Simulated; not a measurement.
Here are 2 structures of CrO2, each relaxed with r2SCAN (a PAW code). All cells are spin-unpolarised, without nuclear motion, and some may be hypothetical.

1T monolayer:
```cif
data_structure
_symmetry_space_group_name_H-M 'P 1'
_symmetry_Int_Tables_number 1
_cell_length_a 2.7272
_cell_length_b 2.7272
_cell_length_c 28.4670
_cell_angle_alpha 90.000
_cell_angle_beta 90.000
_cell_angle_gamma 120.000
_cell_volume 183.35
loop_
_atom_site_label
_atom_site_type_symbol
_atom_site_fract_x
_atom_site_fract_y
_atom_site_fract_z
_atom_site_occupancy
Cr1 Cr 0.00000 0.00000 0.31616 1
O1 O 0.33333 0.66667 0.35312 1
O2 O 0.66667 0.33333 0.27919 1
```
The sheet repeats along a and b alone.

2H monolayer:
```xyz
3
Lattice="2.5992 0.0000 0.0000 -1.2996 2.2510 0.0000 0.0000 0.0000 28.8148" Properties=species:S:1:pos:R:3 pbc="T T F"
Cr    0.0000    1.5007    9.0000
O     1.2996    0.7503   10.1450
O     1.2996    0.7503    7.8550
```
Two periodic directions, a and b.

Question: Which is lowest in energy with r2SCAN, and by how much?

Answer: Among these cells the lowest with r2SCAN is 2H monolayer, 178 meV an atom below the next, 1T monolayer. Other structures, not computed here, could lie lower.

Question: Does the order change among the functionals that relaxed these cells?

Answer: Not for the lowest cell. PBE agrees on the lowest cell. PBE: 1T monolayer 177, 2H monolayer 0 meV an atom.

Question: What gaps does r2SCAN give on these cells?

Answer: 1T monolayer: none (overlap 0.90); 2H monolayer: 0.43 i (Γ → K) (eV; d direct, i indirect).

Question: What gaps does PBE give on these cells?

Answer: 1T monolayer: none (overlap 0.80); 2H monolayer: 0.41 i (Γ → K) (eV; d direct, i indirect).

Where bands overlap the cell is a metal at that level, and these k meshes limit energies, forces and stress.

Wall times with 3 atoms in the input: PBE band structure (2 runs), 2.3 to 4.5 s each on 2 threads; r2SCAN single point (2 runs), 5.2 to 7.3 s each on 2 threads; r2SCAN relaxation (2 runs), 9.1 to 24 s each on one NVIDIA H100 GPU, with 2 threads; PBE relaxation (2 runs), 14 to 38 s each on one NVIDIA H100 GPU, with 2 threads. They ran on 2 threads of AMD EPYC 7R13 (Zen 3), plus one NVIDIA H100 GPU for 4 of the runs. The times give a sense of scale, and aren't a controlled comparison. The hosts were shared, and the program was a development build.
